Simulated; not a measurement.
A relaxation of cell and atoms of PtS2 (CdI2 type) with the program, at the level r2SCAN+rVV10. The starting cell comes from a relaxation with PBEsol.

```yaml
crystal:
  lattice:
    - [3.5672013271, 0.0, 0.0]
    - [-1.7836006636, 3.0892869697, 0.0]
    - [0.0, 0.0, 4.8474976575]
  atoms:
    - { symbol: Pt, position: [0.0, 0.0, 0.0] }
    - { symbol: S, position: [0.3333333333, 0.6666666667, 0.2473594827] }
    - { symbol: S, position: [0.6666666667, 0.3333333333, 0.7526405173] }
kpoints:
  mp_grid: { grid: [12, 12, 6] }
hamiltonian:
  xc: r2scan
  dispersion: rvv10
scf:
  occupations: { method: fermi_dirac, width: 0.03 }
relax:
  f_tol: 0.01
  cell: {}
  max_steps: 120
```

The trajectory has 6 recorded frames, each with positions in Å and forces in eV/Å. The last, and any step after a large change of cell, is solved on a basis re-selected at its cell; pressure is positive in compression.

Step 1: energy 0.0 meV/atom from step 1, largest force component 0.162 eV/Å, pressure +1.71 GPa
```xyz
3
Lattice="3.5672 0.0000 0.0000 -1.7836 3.0893 0.0000 0.0000 0.0000 4.8475" Properties=species:S:1:pos:R:3:forces:R:3 pbc="T T T"
Pt    0.0000    0.0000    0.0000    0.0000    0.0000    0.0000
S     0.0000    2.0595    1.1991    0.0000    0.0000    0.1618
S     1.7836    1.0298    3.6484    0.0000    0.0000   -0.1618
```

Step 2: energy -3.1 meV/atom from step 1, largest force component 0.029 eV/Å, pressure -0.17 GPa
```xyz
3
Lattice="3.5683 0.0000 0.0000 -1.7842 3.0903 0.0000 0.0000 0.0000 4.9634" Properties=species:S:1:pos:R:3:forces:R:3 pbc="T T T"
Pt    0.0000    0.0000    0.0000    0.0000    0.0000    0.0000
S     0.0000    2.0602    1.2159    0.0000    0.0000   -0.0290
S     1.7842    1.0301    3.7475    0.0000    0.0000    0.0290
```

Step 3: energy -4.0 meV/atom from step 1, largest force component 0.030 eV/Å, pressure -0.19 GPa
```xyz
3
Lattice="3.5594 0.0000 0.0000 -1.7797 3.0825 0.0000 0.0000 0.0000 5.0569" Properties=species:S:1:pos:R:3:forces:R:3 pbc="T T T"
Pt    0.0000    0.0000    0.0000    0.0000    0.0000    0.0000
S     0.0000    2.0550    1.2229    0.0000    0.0000   -0.0298
S     1.7797    1.0275    3.8340    0.0000    0.0000    0.0298
```

Step 4: energy -4.2 meV/atom from step 1, largest force component 0.021 eV/Å, pressure -0.03 GPa
```xyz
3
Lattice="3.5553 0.0000 0.0000 -1.7777 3.0790 0.0000 0.0000 0.0000 5.1206" Properties=species:S:1:pos:R:3:forces:R:3 pbc="T T T"
Pt    0.0000    0.0000    0.0000    0.0000    0.0000    0.0000
S     0.0000    2.0527    1.2228    0.0000    0.0000    0.0213
S     1.7777    1.0263    3.8978    0.0000    0.0000   -0.0213
```

Step 5: energy -4.2 meV/atom from step 1, largest force component 0.000 eV/Å, pressure -0.01 GPa
```xyz
3
Lattice="3.5528 0.0000 0.0000 -1.7764 3.0768 0.0000 0.0000 0.0000 5.1237" Properties=species:S:1:pos:R:3:forces:R:3 pbc="T T T"
Pt    0.0000    0.0000    0.0000    0.0000    0.0000    0.0000
S     0.0000    2.0512    1.2256    0.0000    0.0000    0.0001
S     1.7764    1.0256    3.8981    0.0000    0.0000   -0.0001
```

Step 6: energy -4.4 meV/atom from step 1, largest force component 0.000 eV/Å, pressure -0.01 GPa
```xyz
3
Lattice="3.5528 0.0000 0.0000 -1.7764 3.0768 0.0000 0.0000 0.0000 5.1237" Properties=species:S:1:pos:R:3:forces:R:3 pbc="T T T"
Pt    0.0000    0.0000    0.0000    0.0000    0.0000    0.0000
S     0.0000    2.0512    1.2256    0.0000    0.0000    0.0002
S     1.7764    1.0256    3.8981    0.0000    0.0000   -0.0002
```

In 5 steps the volume changed by +4.8 %; between the first SCF and the last, each on a basis chosen for its cell, the energy fell by 4.4 meV an atom. At the end: it is trigonal, P-3m1 (No. 164); conventional cell a = 3.553 Å, c = 5.124 Å, 18.67 Å³ an atom. Pt has 6 S at 2.39 Å; S has 3 Pt at 2.39 Å.

Run as `dft run input.yaml --threads 2 --pin off --max-ram 2211MiB --backend cpu --events-out ev --progress --plain --runs-dir out`.

Q: It ran on 2 threads of Arm Neoverse V1 (shared host). About how long did it take, and how much host memory at the peak?

A: About 49 s, with a peak of 0.61 GiB.

Calculated for a static, non-magnetic cell.
